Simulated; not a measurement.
Relaxed sheet of TaTeS (a trial structure of the 1H type):

```
Ta S Te
1.0
     3.48590    0.00000    0.00000
    -1.74295    3.01888    0.00000
     0.00000    0.00000   32.00000
Ta S Te
1 1 1
Direct
  0.00000 0.00000 0.50550
  0.33333 0.66667 0.55001
  0.33333 0.66667 0.44449
```

All numbers below come from DFT PBE+D3(BJ), scalar-relativistic, plane waves, PAW. Cutoff 420 eV; k points 15×15×1 on the computed 3-atom cell (Γ-centred); Gaussian smearing, width 0.10 eV; no spin polarisation. The sheet is isolated along c (Coulomb cut-off).

Atoms relax at each strain; stress is positive in compression. Unstrained: gap none (metal or semimetal), thickness 3.377 Å.

Question: How does it respond to biaxial strain of -4, -2, +2, +4, +7 %?

Answer:
```json
{"strain (%)": "-4", "ΔE (meV/cell)": "142.4", "σxx (N/m)": "5.40", "σyy (N/m)": "5.40", "gap": "none (metal or semimetal)", "thickness (Å)": "3.495"}
{"strain (%)": "-2", "ΔE (meV/cell)": "35.1", "σxx (N/m)": "2.69", "σyy (N/m)": "2.69", "gap": "none (metal or semimetal)", "thickness (Å)": "3.430"}
{"strain (%)": "+2", "ΔE (meV/cell)": "32.2", "σxx (N/m)": "-2.36", "σyy (N/m)": "-2.36", "gap": "none (metal or semimetal)", "thickness (Å)": "3.328"}
{"strain (%)": "+4", "ΔE (meV/cell)": "124.6", "σxx (N/m)": "-4.36", "σyy (N/m)": "-4.36", "gap": "none (metal or semimetal)", "thickness (Å)": "3.280"}
{"strain (%)": "+7", "ΔE (meV/cell)": "359.4", "σxx (N/m)": "-6.76", "σyy (N/m)": "-6.76", "gap": "none (metal or semimetal)", "thickness (Å)": "3.211"}
```

Spin-orbit coupling is left out, which matters for the bands of heavy elements. Spin polarisation was left out, and a magnetic state may lie lower.

Wall-clock times with 3 atoms in the input, where recorded: PBE+D3(BJ) cell relaxation, 2.3 min; PBE+D3(BJ) relaxation (5 runs), 3 to 4.2 min each. They ran on one thread (processor not recorded). Each time covers all that its run computed. The program was a development build.
